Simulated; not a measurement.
**CoRu3: rattling a relaxed structure**

The cell was found from a structure generator's guess, not taken from experiment.

These are results of DFT PBE, scalar-relativistic, plane waves, PAW, not measurements. Settings: cutoff 420 eV, Γ-centred mesh 12×12×18 on the computed 4-atom cell, Gaussian smearing of 0.10 eV; no spin polarisation.

The cell below (4 atoms, space group Cmmm (No. 65)) is relaxed within its symmetry.

```cif
data_structure
_symmetry_space_group_name_H-M 'P 1'
_symmetry_Int_Tables_number 1
_cell_length_a 4.5774
_cell_length_b 4.5774
_cell_length_c 2.6498
_cell_angle_alpha 90.000
_cell_angle_beta 90.000
_cell_angle_gamma 109.678
_cell_volume 52.28
loop_
_atom_site_label
_atom_site_type_symbol
_atom_site_fract_x
_atom_site_fract_y
_atom_site_fract_z
_atom_site_occupancy
Co1 Co 0.00000 0.00000 0.00000 1
Ru1 Ru 0.50000 0.50000 0.00000 1
Ru2 Ru 0.00000 0.50000 0.50000 1
Ru3 Ru 0.50000 0.00000 0.50000 1
```

For the test a repeat of it with 8 atoms (edges 2.65, 4.58, 8.75 Å) was strained at random (σ = 1.5 % a component), the atoms were moved at random (σ = 0.15 Å), and all was relaxed again on a coarse 8×6×4 mesh (in the run’s order of axes) with 0.20 eV smearing, with no symmetry imposed.

Trial moments died out on the coarse mesh, so the last step has no spin; another magnetic start might hold.

Problem. Is the structure stable against such a distortion?

Solution. It returns, within 1 meV/atom of the unmoved cell on that mesh and with the same symmetry when read at 0.1 Å. No instability shows in this cell; modes of other wave vectors, which need another repeat, aren't tested.

Wall-clock times with 4 to 8 atoms in the input, where recorded: PBE single point (2 runs), 13 to 16 s each; PBE cell relaxation (2 runs), 2.1 to 5.1 min each. They ran on 4 threads of Intel Xeon at 2.5 GHz (Skylake/Cascade Lake). Launch command: `dft run input.yaml --threads 4 --pin off --max-ram 8192MiB --backend cpu --events-out ev --progress --plain --runs-dir out`. Each time covers all that its run computed. The hosts were shared with other jobs. The program was a development build.
